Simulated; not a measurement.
## Nb3Rh: reading a single point

```
Nb Rh
1.0
     5.15581    0.00000    0.00000
     0.00000    5.15581    0.00000
     0.00000    0.00000    5.15581
Nb Rh
6 2
Direct
  0.25000 0.00000 0.50000
  0.50000 0.75000 0.00000
  0.75000 0.00000 0.50000
  0.50000 0.25000 0.00000
  0.00000 0.50000 0.75000
  0.00000 0.50000 0.25000
  0.00000 0.00000 0.00000
  0.50000 0.50000 0.50000
```

Single point with PBE, no spin polarisation. Cutoff 420 eV, PAW datasets, 7×7×7 Γ-centred k mesh, gaussian filling (width 0.1279 eV).

(1) Is there a gap?

(2) Is it stable against the elements?

(3) Describe some of the short contacts.

(4) What does the stress say?

Origin: a known structure type with other elements, at an estimated volume, so it need not be a known compound.

Results:

(1) It is a metal, with about 5.9 states/eV a cell as the mean within 0.25 eV of the Fermi level, mostly Nb d (74 %) and Rh d (17 %).

(2) -0.28 eV an atom against the elements' usual phases (free molecules for gases, crystals otherwise, with no correction for O₂ or N₂), so it is bound against them; other compounds may still compete. Relaxing would lower it.

(3) Nb–Nb at 2.58 Å: least valence density 0.47 e/Å³ and ELF 0.28 there. Nb–Rh at 2.88 Å: least valence density 0.29 e/Å³ and ELF 0.27 there. Both are smooth PAW fields, read partly inside the augmentation spheres.

(4) The pressure is 1.0 GPa (compression positive), so with the atoms held at these fractions the cell would first expand.

Cost: the run behind this (8 atoms in its input) needed 52 s on one thread (processor not recorded). The program was a development build.
